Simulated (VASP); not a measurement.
# CdTe (F-43m) in VASP: a series of runs

CdTe is run at these levels: PBE; tasks: single point.

Program: VASP 6.6.1. These are calculated values, not measurements. Logs are shortened: lines on timing, memory, paths and dates and some standing lists are left out, and cuts for length are marked.

**The experiment to reproduce.**

From a printed reference work, data compilation, for a bulk crystal of CdTe at 0 K: band gap 1.607 eV.

The results are compared with them further down.

## (1) The cell of the first run

It takes space group F-43m (No. 216, cubic). Conventional cell: a = 6.577 Å, b = 6.577 Å, c = 6.577 Å, α = 90.00°, β = 90.00°, γ = 90.00°. Cd (site symmetry -43m) has 4 Te at 2.85 Å within 3.8 Å. Te (site symmetry -43m) has 4 Cd at 2.85 Å within 3.8 Å.

## (2) Single point, PBE

INCAR

```
SYSTEM = CdTe
ALGO = Normal
EDIFF = 1E-6
ENCUT = 500
GGA = PE
GGA_COMPAT = .FALSE.
ISIF = 2
ISMEAR = 0
LASPH = .TRUE.
LCHARG = .FALSE.
LREAL = .FALSE.
LWAVE = .FALSE.
NBANDS = 16
NELM = 120
PREC = Accurate
SIGMA = 0.01
```

KPOINTS

```
k-points
0
G
  6 6 6
  0 0 0
```

POSCAR

```
CdTe
1.0
    0.0000000000      3.2882837455      3.2882837455
    3.2882837455      0.0000000000      3.2882837455
    3.2882837455      3.2882837455      0.0000000000
Cd Te
1 1
Direct
    0.0000000000      0.0000000000      0.0000000000
    0.2500000000      0.2500000000      0.2500000000
```

Potentials or basis: VASP PAW PBE potentials, release 64 (Cd, Te).

Started as:

```sh
> cat potpaw_PBE.64/Cd/POTCAR potpaw_PBE.64/Te/POTCAR > POTCAR
> mpirun -np 1 vasp_std > vasp.out
```

OUTCAR:

```text
SYSTEM = CdTe
   EDIFF = 1E-6
   ENCUT = 500
   GGA = PE
   ISIF = 2
   ISMEAR = 0
   LASPH = .TRUE.
   LREAL = .FALSE.
   NELM = 120
   PREC = Accurate

 ion  position               nearest neighbor table
   1  0.000  0.000  0.000-   2 2.85   2 2.85   2 2.85   2 2.85
   2  0.250  0.250  0.250-   1 2.85   1 2.85   1 2.85   1 2.85

  LATTYP: Found a face centered cubic cell.
 ALAT       =     6.5765674910

  Lattice vectors:

 A1 = (   0.0000000000,   3.2882837455,   3.2882837455)
 A2 = (   3.2882837455,   0.0000000000,   3.2882837455)
 A3 = (   3.2882837455,   3.2882837455,   0.0000000000)

Analysis of symmetry for initial positions (statically):
=====================================================================
 Subroutine PRICEL returns:
 Original cell was already a primitive cell.

 Routine SETGRP: Setting up the symmetry group for a
 face centered cubic supercell.

 Subroutine GETGRP returns: Found 24 space group operations
 (whereof 24 operations were pure point group operations)
 out of a pool of 48 trial point group operations.

The static configuration has the point symmetry T_d .

Analysis of symmetry for dynamics (positions and initial velocities):
=====================================================================
 Subroutine PRICEL returns:
 Original cell was already a primitive cell.

 Routine SETGRP: Setting up the symmetry group for a
 face centered cubic supercell.

 Subroutine GETGRP returns: Found 24 space group operations
 (whereof 24 operations were pure point group operations)
 out of a pool of 48 trial point group operations.

The dynamic configuration has the point symmetry T_d .

 Subroutine INISYM returns: Found 24 space group operations
 (whereof 24 operations are pure point group operations),
 and found     1 'primitive' translations

----------------------------------------------------------------------------------------

                                     Primitive cell

  volume of cell :      71.1112

  direct lattice vectors                    reciprocal lattice vectors
     0.000000000  3.288283745  3.288283745    -0.152055005  0.152055005  0.152055005
     3.288283745  0.000000000  3.288283745     0.152055005 -0.152055005  0.152055005
     3.288283745  3.288283745  0.000000000     0.152055005  0.152055005 -0.152055005

  length of vectors
     4.650335470  4.650335470  4.650335470     0.263366993  0.263366993  0.263366993

[... 70 lines left out ...]
   NELM   =    120;   NELMIN=  2; NELMDL= -5     # of ELM steps
   EDIFF  = 0.1E-05   stopping-criterion for ELM
   LREAL  =      F    real-space projection
   EDIFFG = 0.1E-04   stopping-criterion for IOM
   NSW    =      0    number of steps for IOM
   IBRION =     -1    ionic relax: 0-MD 1-quasi-New 2-CG
   NFREE  =      0    steps in history (QN), initial steepest desc. (CG)
   ISIF   =      2    stress and relaxation
   ISYM   =      2    0-nonsym 1-usesym 2-fastsym
   POTIM  = 0.5000    time-step for ionic-motion
   TEBEG  =    0.0;   TEEND  =   0.0 temperature during run
   PSTRESS=    0.0 pullay stress
   NELECT =      18.0000    total number of electrons
   NUPDOWN=      -1.0000    fix difference up-down
   EMIN   =  10.00;   EMAX   =-10.00  energy-range for DOS
   EFERMI =   0.00;   METHOD = LEGACY
   ISMEAR =     0;   SIGMA  =   0.01  broadening in eV -4-tet -1-fermi 0-gaus
   EFERMI_NEDOS =   21; number of points for ismear=-14 and -15
   IALGO  =     38    algorithm
   IMIX   =      4    mixing-type and parameters
     AMIX     =   0.40;   BMIX     =  1.00
     AMIX_MAG =   1.60;   BMIX_MAG =  1.00
  volume/ion in A,a.u.               =      35.56       239.94
  Fermi-wavevector in a.u.,A,eV,Ry     =   1.035587  1.956975 14.591424  1.072439
  Thomas-Fermi vector in A             =   2.169937
   LORBIT       =      0    0 simple, 1 ext, 2 COOP (PROOUT), +10 PAW based schemes
   GGA     = PE    functional components
   LHFCALC =     F    Hartree Fock is set to
   AEXX    =    0.0000 exact exchange contribution
   IVDW    =     0    specifies the selected vdW correction
   LEPSILON=     F    determine dielectric tensor
   LRPA    =     F    only Hartree local field effects (RPA)
 non-spin polarized calculation
 Gauss-broadening in eV      SIGMA  =   0.01
  energy-cutoff  :      500.00
  volume of cell :       71.11
 maximum number of plane-waves:      1821
 NGX is ok and might be reduce to    36

 number of electron      18.0000007 magnetization

 Free energy of the ion-electron system (eV)
  ---------------------------------------------------
  ext. energy  EPLUGINS =         0.00000000
  ---------------------------------------------------
  free energy    TOTEN  =        -4.80308336 eV

  energy without entropy =       -4.80308336  energy(sigma->0) =       -4.80308336

 E-fermi :   2.0435     XC(G=0):  -8.3899

 val. band max:        1.9609511853   @ k =   0.0000   0.0000   0.0000
 cond. band min:       2.5981612862   @ k =   0.0000   0.0000   0.0000
 fundamental gap:      0.6372101009
 Fermi energy:         2.0434704698

 k-point     1 :       0.0000    0.0000    0.0000
  band No.  band energies     occupation
      1      -8.9701      2.00000
      2      -6.1873      2.00000
      3      -6.1873      2.00000
      4      -6.1873      2.00000
      5      -5.9582      2.00000
      6      -5.9582      2.00000
[... 281 lines left out ...]
      3      -6.0700      2.00000
      4      -5.9989      2.00000
      5      -5.9463      2.00000
      6      -5.4625      2.00000
[... 8 lines left out ...]
     15      12.8474      0.00000
     16      13.1773      0.00000

------------------------ aborting loop because EDIFF is reached ----------------------------------------

  FORCE on cell =-STRESS in cart. coord.  units (eV):
  Direction    XX          YY          ZZ          XY          YZ          ZX
  --------------------------------------------------------------------------------------
  -------------------------------------------------------------------------------------
  Total        0.3690610      0.3690610      0.3690610     -0.0000000      0.0000000      0.0000000
  in kB        8.3151658      8.3151658      8.3151658     -0.0000000      0.0000000      0.0000000
  external PRESSURE =       8.3151658 kB  Pullay stress =       0.0000000 kB

 VOLUME and BASIS-vectors are now :
 -----------------------------------------------------------------------------
  energy-cutoff  :      500.00
  volume of cell :       71.11
      direct lattice vectors                 reciprocal lattice vectors
     0.000000000  3.288283745  3.288283745    -0.152055005  0.152055005  0.152055005
     3.288283745  0.000000000  3.288283745     0.152055005 -0.152055005  0.152055005
     3.288283745  3.288283745  0.000000000     0.152055005  0.152055005 -0.152055005

 POSITION                                       TOTAL-FORCE (eV/Angst)
 -----------------------------------------------------------------------------------
      0.00000      0.00000      0.00000        -0.000000      0.000000      0.000000
      1.64414      1.64414      1.64414         0.000000     -0.000000     -0.000000
 -----------------------------------------------------------------------------------
    total drift:                                0.000000      0.000000     -0.000000

  FREE ENERGIE OF THE ION-ELECTRON SYSTEM (eV)
  ---------------------------------------------------
  free  energy   TOTEN  =        -4.8030833579 eV

  energy  without entropy=       -4.8030833579  energy(sigma->0) =       -4.80308336
```

stdout:

```text
POSCAR found type information on POSCAR CdTe
 POSCAR found :  2 types and       2 ions
 scaLAPACK will be used
 LDA part: xc-table for (Slater+PW92), standard interpolation
 POSCAR, INCAR and KPOINTS ok, starting setup
 FFT: planning ... GRIDC
 FFT: planning ... GRID_SOFT
 FFT: planning ... GRID
 WAVECAR not read
 entering main loop
```

Wall time 16 s (1 thread of Intel Xeon 8481C, shared host); peak memory 0.21 GiB.

Results:

```
Free energy            : -4.8031 eV
Pressure               : 0.8 GPa
Band gap on the k mesh : 0.64 eV
```

Caveat: semilocal functionals underestimate gaps, and a narrow one can read as zero; spin-orbit coupling is left out, which moves the levels of the heavy elements.

## (3) Single point, PBE

This run uses another cell than the first one, of 34.24 Å³/atom.

INCAR

```
SYSTEM = CdTe
  PREC = Accurate
  ENCUT = 500
  EDIFF = 1E-6
  ISMEAR = 0
  SIGMA = 0.01
  LREAL = .False.
  LASPH = .True.
  NELM = 120
  ALGO = Normal
  ISIF = 2
  LWAVE = .False.
  LCHARG = .False.
  GGA = PE
  NBANDS = 16
  GGA_COMPAT = .False.
```

KPOINTS

```
Automatic mesh
0
Gamma
  6 6 6
  0 0 0
```

POSCAR

```
CdTe
1.0
    0.0000000000      3.2471758892      3.2471758892
    3.2471758892      0.0000000000      3.2471758892
    3.2471758892      3.2471758892      0.0000000000
Cd Te
1 1
Direct
    0.0000000000      0.0000000000      0.0000000000
    0.2500000000      0.2500000000      0.2500000000
```

Potentials or basis: VASP PAW PBE potentials, release 64 (Cd, Te).

Started as:

```sh
> cat potpaw_PBE.64/Cd/POTCAR potpaw_PBE.64/Te/POTCAR > POTCAR
> mpirun -np 1 vasp_std > vasp.out
```

It took 10 s on 1 thread of Intel Xeon 8481C, shared host; peak memory 0.21 GiB.

Results (log left out):

```yaml
Free_energy: -4.7768 eV
Pressure: 2.4 GPa
Band_gap_on_the_k_mesh: 0.75 eV
```

Levels at points of the mesh, in eV from the valence-band top:
```
           k point  band 5  band 6  band 7  band 8  band 9  band 10  band 11  band 12  band 13  band 14
(0.00, 0.00, 0.00)   -8.01   -8.01    0.00    0.00    0.00     0.75     4.60     4.60     4.60     7.46
(0.50, 0.00, 0.00)   -8.00   -7.66   -4.39   -0.77   -0.77     1.81     5.19     5.19     7.08     8.63
(0.50, 0.50, 0.00)   -7.98   -7.53   -4.28   -1.84   -1.84     2.62     2.67     8.81     9.10     9.10
```

Caveat: semilocal functionals underestimate gaps, and a narrow one can read as zero; spin-orbit coupling is left out, which moves the levels of the heavy elements. Expect the measured gap to be larger: semilocal functionals such as PBE lack the derivative discontinuity.

## (4) Single point, PBE

This run uses another cell than the first one, of 30.29 Å³/atom.

INCAR

```
SYSTEM = CdTe
PREC = Accurate
ENCUT = 500
EDIFF = 1E-6
ISMEAR = 0
SIGMA = 0.01
LREAL = .False.
LASPH = .True.
NELM = 120
ALGO = Normal
ISIF = 2
LWAVE = .False.
LCHARG = .False.
GGA = PE
NBANDS = 16
GGA_COMPAT = .False.
```

KPOINTS is that of step 3.

POSCAR

```
CdTe
1.0
    0.0000000000      3.1171471880      3.1171471880
    3.1171471880      0.0000000000      3.1171471880
    3.1171471880      3.1171471880      0.0000000000
Cd Te
1 1
Direct
    0.0000000000      0.0000000000      0.0000000000
    0.2500000000      0.2500000000      0.2500000000
```

Started as:

```sh
> cat potpaw_PBE.64/Cd/POTCAR potpaw_PBE.64/Te/POTCAR > POTCAR
> mpirun -np 1 vasp_std > vasp.out
```

Wall time 11 s (1 thread of Intel Xeon 8481C, shared host); peak memory 0.18 GiB.

It converged, with:

```
Free energy            : -4.4921 eV
Pressure               : 9.9 GPa
Band gap on the k mesh : 1.13 eV
```

Levels at points of the mesh, in eV from the valence-band top:
| k point | band 7 | band 8 | band 9 | band 10 | band 11 | band 12 |
| --- | --- | --- | --- | --- | --- | --- |
| (0.00, 0.00, 0.00) | 0.00 | 0.00 | 0.00 | 1.13 | 4.49 | 4.49 |
| (0.50, 0.00, 0.00) | -5.15 | -0.97 | -0.97 | 1.92 | 5.11 | 5.11 |
| (0.50, 0.50, 0.00) | -4.91 | -2.30 | -2.30 | 2.32 | 2.59 | 9.52 |

Caveat: the cell stands under pressure; spin-orbit coupling is left out, which moves the levels of the heavy elements. PBE gaps usually lie below the measured ones, often by a third to a half.

## (5) Single point, PBE

This run uses another cell than the first one, of 31.60 Å³/atom.

INCAR

```
PREC = Accurate
ENCUT = 500
EDIFF = 1E-6
ISMEAR = 0
SIGMA = 0.01
LREAL = False
LASPH = True
NELM = 120
ALGO = Normal
ISIF = 2
LWAVE = False
LCHARG = False
GGA = PE
NBANDS = 16
GGA_COMPAT = False
```

KPOINTS

```
Automatic mesh
0
Gamma
  6 6 6
```

POSCAR

```
CdTe
1.0
    0.0000000000      3.1616838793      3.1616838793
    3.1616838793      0.0000000000      3.1616838793
    3.1616838793      3.1616838793      0.0000000000
Cd Te
1 1
Direct
    0.0000000000      0.0000000000      0.0000000000
    0.2500000000      0.2500000000      0.2500000000
```

Started as:

```sh
> cat potpaw_PBE.64/Cd/POTCAR potpaw_PBE.64/Te/POTCAR > POTCAR
> mpirun -np 1 vasp_std > vasp.out
```

Run time: 8.4 s. Hardware: 1 thread of Intel Xeon 8481C, shared host; peak memory 0.2 GiB.

It converged, with:

| Quantity | Value |
| --- | --- |
| Free energy | -4.6291 eV |
| Pressure | 6.9 GPa |
| Band gap on the k mesh | 1.00 eV |

Levels at points of the mesh, in eV from the valence-band top:
| k point | band 6 | band 7 | band 8 | band 9 | band 10 | band 11 | band 12 | band 13 |
| --- | --- | --- | --- | --- | --- | --- | --- | --- |
| (0.00, 0.00, 0.00) | -8.26 | 0.00 | 0.00 | 0.00 | 1.00 | 4.54 | 4.54 | 4.54 |
| (0.50, 0.00, 0.00) | -7.84 | -4.87 | -0.89 | -0.89 | 1.89 | 5.15 | 5.15 | 7.10 |
| (0.50, 0.50, 0.00) | -7.67 | -4.68 | -2.13 | -2.13 | 2.43 | 2.63 | 9.26 | 9.51 |

Caveat: the cell stands under pressure; spin-orbit coupling is left out, which moves the levels of the heavy elements. A hybrid or GW would open this gap; PBE tends to underestimate it.

## (6) Summary

```tsv
cell	gap on the mesh (eV)	pressure (GPa)
a = 4.650 Å, angles 60.0°, 2 atoms	0.64	0.8
a = 4.592 Å, angles 60.0°, 2 atoms	0.75	2.4
a = 4.408 Å, angles 60.0°, 2 atoms	1.13	9.9
a = 4.471 Å, angles 60.0°, 2 atoms	1.00	6.9
```

Alike in all rows: task single point; level PBE; potentials or basis VASP PAW PBE potentials, release 64 (Cd, Te); no spin polarisation; k mesh 6 × 6 × 6; cutoff (eV) 500; smearing gaussian 0.01 eV.

Caveats: spin-orbit coupling is left out, which moves the levels of the heavy elements; semilocal functionals underestimate gaps, and a narrow one can read as zero (at least some runs); the cell stands under pressure (at least some runs).

Total energies depend on the potentials used, so only differences within one code and one set of settings carry meaning.

## (7) Comparison with measurements

Step 2. Measured gap of CdTe: 1.607 eV (0 K; a printed reference work, data compilation). This calculation gives 0.64 eV (-0.97 eV). Spin-orbit coupling on Cd, Te is left out. The value is that of PBE, without temperature or zero-point motion. Semilocal functionals fall short of measured gaps as a rule.
